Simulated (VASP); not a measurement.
# MgI2: vacancies and antisites compared, part 2 of 16

Aim: formation energies of the vacancies and antisites of MgI2, in the two limits of its composition. The start is a cell from a database of measured crystal structures.

VASP 6.6.1, plane waves and PAW; the level of theory is named at each step.

So far. Step 2 (The host at zero pressure): The run ended after 11 ionic steps, 0.019 eV below its first step, once forces and stress met EDIFFG = -0.02. The relaxed cell has a = 4.128, c = 7.005 Å (conventional setting).

The database entry behind the starting cell has ideal inner coordinates that were not refined, so it need not match the best structure at ambient conditions.

### Step 3. Screening in the host

Level of this step: PBEsol; plane waves and PAW (I, Mg) (VASP).

Charged cells interact with their images through the host's screening, so the correction needs its dielectric constant.

INCAR

```
SYSTEM = MgI2
PREC = Accurate
ENCUT = 300
EDIFF = 1E-08
NELM = 120
ISMEAR = 0
SIGMA = 0.05
LREAL = .FALSE.
ALGO = Normal
GGA = PS
NBANDS = 14
LWAVE = .FALSE.
LCHARG = .FALSE.
KPAR = 8
LASPH = .TRUE.
LEPSILON = .TRUE.
IBRION = 8
NSW = 1
```

POSCAR

```
MgI2
1.0
    4.1276599915      0.0000000000      0.0000000000
   -2.0638299957      3.5746584108      0.0000000000
    0.0000000000      0.0000000000      7.0053388514
I Mg
2 1
Direct
    0.6666666667      0.3333333333      0.7615243119
    0.3333333333      0.6666666667      0.2384756881
    0.0000000000      0.0000000000      0.0000000000
```

KPOINTS

```
Automatic mesh
0
Gamma
6 6 3
0 0 0
```

Potentials, in the order of the species: I and Mg (PBE family, release 64).

On the command line:

```console
$ mpirun -np 8 vasp_std
```

Log:

```text
[banner, memory and clock lines left out]
running    8 mpi-ranks, on    1 nodes
 distrk:  each k-point on    1 cores,    8 groups
 distr:  one band on    1 cores,    1 groups

 POSCAR found type information on POSCAR I Mg
 POSCAR found :  2 types and       3 ions
 [... a notice as in an earlier step ...]

 [... a notice as in an earlier step ...]

 LDA part: xc-table for (Slater+PW92), standard interpolation
 POSCAR, INCAR and KPOINTS ok, starting setup
 FFT: planning ... GRIDC
 FFT: planning ... GRID_SOFT
 FFT: planning ... GRID
 WAVECAR not read
 entering main loop
       N       E                     dE             d eps       ncg     rms          rms(c)
DAV:   1     0.581775541225E+02    0.58178E+02   -0.42400E+03   476   0.564E+02
DAV:   2    -0.411435248747E+01   -0.62292E+02   -0.57052E+02   678   0.116E+02
DAV:   3    -0.849192655448E+01   -0.43776E+01   -0.43605E+01   590   0.352E+01
DAV:   4    -0.857437156747E+01   -0.82445E-01   -0.82437E-01   692   0.606E+00
DAV:   5    -0.857498342558E+01   -0.61186E-03   -0.61185E-03   602   0.483E-01    0.404E+00
DAV:   6    -0.845257233641E+01    0.12241E+00   -0.10716E-01   530   0.167E+00    0.265E+00
DAV:   7    -0.842357336584E+01    0.28999E-01   -0.10714E-01   542   0.164E+00    0.640E-01
DAV:   8    -0.842137230456E+01    0.22011E-02   -0.77855E-03   566   0.505E-01    0.238E-01
DAV:   9    -0.842136401353E+01    0.82910E-05   -0.73234E-04   590   0.167E-01    0.929E-02
DAV:  10    -0.842135624391E+01    0.77696E-05   -0.29253E-05   602   0.374E-02    0.363E-02
DAV:  11    -0.842135893366E+01   -0.26898E-05   -0.54871E-06   572   0.135E-02    0.206E-02
DAV:  12    -0.842135901351E+01   -0.79855E-07   -0.79221E-07   644   0.507E-03    0.899E-03
DAV:  13    -0.842135902878E+01   -0.15266E-07   -0.72550E-08   548   0.150E-03    0.839E-03
DAV:  14    -0.842135901952E+01    0.92570E-08   -0.13451E-09   460   0.291E-04
   1 F= -.84213590E+01 E0= -.84213590E+01  d E =-.256964E-14
 Linear response reoptimize wavefunctions to high precision
DAV:   1    -0.842135926145E+01   -0.24193E-06   -0.33519E-07   512   0.330E-03
DAV:   2    -0.842135926345E+01   -0.20038E-08   -0.20063E-08   644   0.884E-04
DAV:   3    -0.842135926349E+01   -0.33879E-10   -0.24055E-10   400   0.129E-04
 Linear response G [H, r] |phi>, progress :
  Direction:   1
       N       E                     dE             d eps       ncg     rms
RMM:   1    -0.839789127062E+02   -0.83979E+02    0.12165E+02  1097   0.596E+01
RMM:   2    -0.722112755399E+02    0.11768E+02   -0.62975E+00   851   0.138E+01
RMM:   3    -0.722845437793E+02   -0.73268E-01   -0.14849E-01   861   0.261E+00
RMM:   4    -0.722864028603E+02   -0.18591E-02   -0.49776E-03   900   0.434E-01
RMM:   5    -0.722864761363E+02   -0.73276E-04   -0.23561E-04   897   0.999E-02
RMM:   6    -0.722864797634E+02   -0.36271E-05   -0.11565E-05   925   0.199E-02
RMM:   7    -0.722864799249E+02   -0.16155E-06   -0.17357E-06   929   0.481E-03
RMM:   8    -0.722864799382E+02   -0.13271E-07   -0.55070E-06   915   0.104E-03
RMM:   9    -0.722864799080E+02    0.30231E-07   -0.43423E-07   869   0.268E-04
RMM:  10    -0.722864796614E+02    0.24658E-06    0.74214E-06   670   0.767E-05
RMM:  11    -0.722864796487E+02    0.12740E-07    0.10390E-06   544   0.432E-05
RMM:  12    -0.722864796493E+02   -0.66682E-09   -0.24703E-07   478   0.401E-05
RMM:  13    -0.722864796493E+02    0.92086E-11   -0.25514E-07   429   0.401E-05
RMM:  14    -0.722864796492E+02    0.13517E-09   -0.24721E-07   410   0.401E-05
 Linear response G [H, r] |phi>, progress :
  Direction:   2
       N       E                     dE             d eps       ncg     rms
RMM:   1    -0.841612766416E+02   -0.84161E+02    0.12225E+02  1066   0.596E+01
RMM:   2    -0.735826912669E+02    0.10579E+02   -0.56960E+00   854   0.131E+01
RMM:   3    -0.736530076853E+02   -0.70316E-01   -0.13780E-01   843   0.247E+00
RMM:   4    -0.736549228162E+02   -0.19151E-02   -0.45689E-03   888   0.426E-01
RMM:   5    -0.736550012387E+02   -0.78423E-04   -0.23347E-04   909   0.982E-02
RMM:   6    -0.736550048145E+02   -0.35758E-05   -0.10993E-05   932   0.204E-02
RMM:   7    -0.736550049698E+02   -0.15533E-06    0.58345E-06   930   0.499E-03
RMM:   8    -0.736550049586E+02    0.11166E-07    0.27278E-05   917   0.113E-03
RMM:   9    -0.736550049326E+02    0.26022E-07    0.81694E-06   878   0.288E-04
RMM:  10    -0.736550051980E+02   -0.26534E-06    0.13139E-05   694   0.836E-05
RMM:  11    -0.736550051040E+02    0.93940E-07   -0.30651E-07   546   0.439E-05
RMM:  12    -0.736550051041E+02   -0.10230E-09    0.13349E-08   484   0.408E-05
 Linear response G [H, r] |phi>, progress :
  Direction:   3
       N       E                     dE             d eps       ncg     rms
RMM:   1    -0.847187082660E+02   -0.84719E+02    0.13030E+02  1051   0.596E+01
RMM:   2    -0.727995662826E+02    0.11919E+02   -0.66671E+00   841   0.139E+01
RMM:   3    -0.728836693293E+02   -0.84103E-01   -0.17009E-01   848   0.257E+00
RMM:   4    -0.728853526224E+02   -0.16833E-02   -0.55287E-03   880   0.433E-01
RMM:   5    -0.728854317297E+02   -0.79107E-04   -0.25598E-04   909   0.981E-02
RMM:   6    -0.728854357403E+02   -0.40106E-05   -0.13211E-05   922   0.208E-02
RMM:   7    -0.728854359717E+02   -0.23135E-06   -0.23478E-06   923   0.513E-03
RMM:   8    -0.728854359812E+02   -0.95573E-08   -0.71279E-06   878   0.118E-03
RMM:   9    -0.728854359882E+02   -0.69178E-08    0.44285E-06   858   0.306E-04
RMM:  10    -0.728854359418E+02    0.46339E-07    0.32334E-06   691   0.875E-05
RMM:  11    -0.728854359634E+02   -0.21545E-07   -0.77462E-07   572   0.456E-05
RMM:  12    -0.728854359637E+02   -0.29485E-09   -0.12896E-07   496   0.412E-05
RMM:  13    -0.728854359636E+02    0.34888E-10   -0.14253E-07   435   0.411E-05
RMM:  14    -0.728854359636E+02    0.22169E-11   -0.13096E-07   406   0.411E-05
RMM:  15    -0.728854359636E+02   -0.22453E-11   -0.13738E-07   385   0.411E-05
 Linear response to external field (no local field effect), progress :
  Direction:   1
       N       E                     dE             d eps       ncg     rms          rms(c)
RMM:   1    -0.108511862151E+01   -0.10851E+01   -0.30668E+00   993   0.352E+00
RMM:   2    -0.110097856111E+01   -0.15860E-01   -0.19846E-02   832   0.685E-01
RMM:   3    -0.110116842094E+01   -0.18986E-03   -0.41075E-04   848   0.114E-01
RMM:   4    -0.110117367709E+01   -0.52562E-05   -0.16968E-05   873   0.192E-02
RMM:   5    -0.110117377934E+01   -0.10225E-06   -0.70153E-07   883   0.459E-03
RMM:   6    -0.110117378981E+01   -0.10466E-07   -0.37666E-08   881   0.816E-04
RMM:   7    -0.110117378979E+01    0.23371E-10   -0.50086E-09   791   0.195E-04
[...]
RMM:   6    -0.111370029271E+01   -0.11114E-03   -0.91022E-05  1796   0.517E-02    0.209E-02
RMM:   7    -0.111435984030E+01   -0.65955E-03   -0.10197E-05  1711   0.196E-02    0.729E-03
RMM:   8    -0.111472321938E+01   -0.36338E-03   -0.30067E-06  1743   0.101E-02    0.139E-03
RMM:   9    -0.111473320505E+01   -0.99857E-05   -0.27153E-07  1747   0.291E-03    0.498E-04
RMM:  10    -0.111475407757E+01   -0.20873E-04    0.18045E-07  1831   0.108E-03    0.305E-04
RMM:  11    -0.111474988645E+01    0.41911E-05    0.30416E-07  1741   0.361E-04    0.269E-05
RMM:  12    -0.111475026944E+01   -0.38300E-06   -0.33210E-08  1353   0.639E-05    0.133E-05
RMM:  13    -0.111474993697E+01    0.33247E-06    0.82147E-09   957   0.441E-05    0.260E-06
 change of polarisation eV/A/(eV/A) component  2 :    -0.413     2.017    -0.000
 dielectric tensor                  component  2 :    -0.724     4.531    -0.000
 Linear response to external field, progress :
  Direction:   3
       N       E                     dE             d eps       ncg     rms          rms(c)
RMM:   1    -0.104216277835E+01   -0.10422E+01   -0.27613E+00   984   0.338E+00
RMM:   2    -0.105749796831E+01   -0.15335E-01   -0.17870E-02   833   0.666E-01    0.260E+00
RMM:   3    -0.882371361007E+00    0.17513E+00   -0.13755E-01   810   0.160E+00    0.126E+00
RMM:   4    -0.882231237987E+00    0.14012E-03   -0.13194E-01   804   0.137E+00    0.481E-01
RMM:   5    -0.912242029955E+00   -0.30011E-01   -0.17883E-02   814   0.520E-01    0.191E-01
RMM:   6    -0.909200125023E+00    0.30419E-02   -0.26685E-03   851   0.773E-02    0.109E-01
RMM:   7    -0.910624596111E+00   -0.14245E-02   -0.59628E-04   819   0.865E-02    0.301E-02
RMM:   8    -0.910697404480E+00   -0.72808E-04   -0.33790E-04   870   0.225E-02    0.628E-03
RMM:   9    -0.910567656115E+00    0.12975E-03   -0.94477E-05   868   0.981E-03    0.137E-03
RMM:  10    -0.910537712514E+00    0.29944E-04   -0.43190E-05   912   0.199E-03    0.102E-03
RMM:  11    -0.910519399804E+00    0.18313E-04   -0.95531E-06   827   0.134E-03    0.467E-04
RMM:  12    -0.910511244218E+00    0.81556E-05   -0.65856E-06   919   0.241E-04    0.110E-04
RMM:  13    -0.910510291345E+00    0.95287E-06   -0.23400E-06   737   0.111E-04    0.321E-05
RMM:  14    -0.910509968682E+00    0.32266E-06   -0.26826E-09   483   0.362E-05    0.126E-05
RMM:  15    -0.910510134464E+00   -0.16578E-06   -0.49254E-07   360   0.491E-05    0.624E-06
 change of polarisation eV/A/(eV/A) component  3 :    -0.043    -0.128     1.633
 dielectric tensor                  component  3 :    -0.076    -0.223     3.859
 Linear response DOF=           4
 Linear response progress:
  Degree of freedom:   1/  4
       N       E                     dE             d eps       ncg     rms          rms(c)
RMM:   1    -0.784198041243E-01   -0.78420E-01    0.59190E-02  3515   0.134E+00
RMM:   2    -0.785074867767E-01   -0.87683E-04   -0.12948E-03  2514   0.219E-01    0.455E-02
RMM:   3    -0.787241223357E-01   -0.21664E-03   -0.90182E-05  2683   0.501E-02    0.295E-02
RMM:   4    -0.789768806085E-01   -0.25276E-03   -0.24429E-05  2833   0.254E-02    0.513E-03
RMM:   5    -0.790021239481E-01   -0.25243E-04   -0.69366E-07  2918   0.513E-03    0.293E-03
RMM:   6    -0.789877181392E-01    0.14406E-04   -0.22146E-07  2673   0.228E-03    0.399E-04
RMM:   7    -0.789929032599E-01   -0.51851E-05   -0.29943E-08  3011   0.597E-04    0.214E-04
RMM:   8    -0.789922734691E-01    0.62979E-06   -0.24530E-08  2987   0.174E-04    0.253E-05
RMM:   9    -0.789918288388E-01    0.44463E-06    0.89097E-08  3043   0.527E-05    0.130E-05
RMM:  10    -0.789919040929E-01   -0.75254E-07   -0.73030E-08  2989   0.228E-05    0.212E-06
RMM:  11    -0.789919116845E-01   -0.75916E-08   -0.21661E-08  3113   0.465E-06    0.144E-06
 first order change of Fermi-energy  -0.25269E-04
 force on displaced ion       1 direction 1 :  -1.598  -0.001   0.000
 Born effective charge ion    1 direction 1 :  -1.267   0.000  -0.000
 Linear response progress:
  Degree of freedom:   2/  4
       N       E                     dE             d eps       ncg     rms          rms(c)
RMM:   1    -0.101317890432E+00   -0.10132E+00    0.66663E-02  1009   0.133E+00
RMM:   2    -0.100888664464E+00    0.42923E-03   -0.12156E-03   775   0.214E-01    0.516E-02
RMM:   3    -0.100934220326E+00   -0.45556E-04   -0.94264E-05   809   0.532E-02    0.296E-02
RMM:   4    -0.100991952173E+00   -0.57732E-04   -0.19640E-05   847   0.256E-02    0.924E-03
RMM:   5    -0.100994534453E+00   -0.25823E-05   -0.67045E-06   873   0.891E-03    0.543E-03
RMM:   6    -0.100986939044E+00    0.75954E-05   -0.35464E-06   874   0.584E-03    0.255E-03
RMM:   7    -0.100984309941E+00    0.26291E-05   -0.20764E-07   899   0.169E-03    0.920E-04
RMM:   8    -0.100983665259E+00    0.64468E-06   -0.15389E-07   880   0.810E-04    0.339E-04
RMM:   9    -0.100984078154E+00   -0.41289E-06   -0.16595E-08   940   0.159E-04    0.105E-04
RMM:  10    -0.100984304954E+00   -0.22680E-06    0.65415E-08   875   0.120E-04    0.395E-05
RMM:  11    -0.100984257812E+00    0.47142E-07    0.52895E-09   961   0.175E-05    0.834E-06
RMM:  12    -0.100984267336E+00   -0.95244E-08    0.17527E-08   879   0.140E-05    0.645E-06
 first order change of Fermi-energy  -0.57165E+00
 force on displaced ion       1 direction 3 :  -0.000   0.000  -4.032
 Born effective charge ion    1 direction 3 :  -0.000   0.000  -0.765
 Linear response progress:
  Degree of freedom:   3/  4
       N       E                     dE             d eps       ncg     rms          rms(c)
RMM:   1    -0.222934735099E-02   -0.22293E-02   -0.21555E-03  1791   0.353E-01
RMM:   2    -0.185786511808E-02    0.37148E-03   -0.22677E-04  1537   0.799E-02    0.389E-02
RMM:   3    -0.183653748802E-02    0.21328E-04   -0.93664E-06  1598   0.185E-02    0.232E-02
RMM:   4    -0.181990265762E-02    0.16635E-04   -0.87687E-06  1554   0.172E-02    0.220E-03
RMM:   5    -0.181492583282E-02    0.49768E-05   -0.29898E-07  1677   0.324E-03    0.806E-04
RMM:   6    -0.181266941374E-02    0.22564E-05   -0.36398E-08  1687   0.110E-03    0.249E-04
RMM:   7    -0.181227632057E-02    0.39309E-06   -0.76146E-09  1707   0.378E-04    0.808E-05
RMM:   8    -0.181225757117E-02    0.18749E-07   -0.61742E-09  1775   0.786E-05    0.216E-05
RMM:   9    -0.181231399913E-02   -0.56428E-07   -0.16392E-09  1695   0.363E-05    0.388E-06
RMM:  10    -0.181231040052E-02    0.35986E-08   -0.42021E-10  1811   0.767E-06    0.222E-06
 first order change of Fermi-energy  -0.97908E-06
 force on displaced ion       3 direction 1 :  -2.553   0.000   0.000
 Born effective charge ion    3 direction 1 :   2.473   0.000   0.000
 Linear response progress:
  Degree of freedom:   4/  4
       N       E                     dE             d eps       ncg     rms          rms(c)
RMM:   1    -0.426354958777E-02   -0.42635E-02   -0.24994E-03  1207   0.410E-01
RMM:   2    -0.284309519556E-02    0.14205E-02   -0.53792E-04   794   0.128E-01    0.577E-02
RMM:   3    -0.262010668096E-02    0.22299E-03   -0.12732E-04   822   0.434E-02    0.310E-02
RMM:   4    -0.245655642163E-02    0.16355E-03   -0.14509E-04   888   0.364E-02    0.157E-02
RMM:   5    -0.240380636747E-02    0.52750E-04   -0.60335E-05   832   0.248E-02    0.396E-03
RMM:   6    -0.239968072237E-02    0.41256E-05   -0.11455E-05   848   0.741E-03    0.360E-03
RMM:   7    -0.240164901395E-02   -0.19683E-05   -0.26822E-06   774   0.262E-03    0.424E-04
RMM:   8    -0.240146594231E-02    0.18307E-06   -0.11484E-06   879   0.560E-04    0.278E-04
RMM:   9    -0.240171730546E-02   -0.25136E-06   -0.62878E-07   809   0.360E-04    0.276E-05
RMM:  10    -0.240166947290E-02    0.47833E-07   -0.15076E-07   911   0.480E-05    0.228E-05
RMM:  11    -0.240163715226E-02    0.32321E-07   -0.31044E-08   851   0.300E-05    0.536E-06
RMM:  12    -0.240163362175E-02    0.35305E-08   -0.15250E-08   925   0.461E-06    0.133E-06
 first order change of Fermi-energy  -0.10487E-04
 force on displaced ion       3 direction 3 :   0.000  -0.000  -5.821
 Born effective charge ion    3 direction 3 :   0.000   0.000   1.507
 Born effective charges drift removed
 Linear response finished
```

The job ended after 1.8 min (8 MPI ranks of Intel Xeon Platinum 8259CL at 2.50GHz (Skylake/Cascade Lake), shared host; peak memory 2 GiB; 12 min of CPU time).

[end of part 2 of 16]

[Lines on the potential files, build, host, timing and source positions are cut from VASP's logs without a mark.]

[Logs are printed without paths, hosts, clocks, repeated set-up lines and the standing remarks that a program may print on its own settings, such as how far it seeks lower states.]

[Hosts, paths, dates, database ids (printed as entryN), source tags and the programs' standing remarks are cut or masked in the printed files.]

[In band tables of VASP the shares of atoms and orbitals are scaled to a sum of 1 inside the atoms' spheres.]

[Runs that stopped without an error message from VASP are left out.]
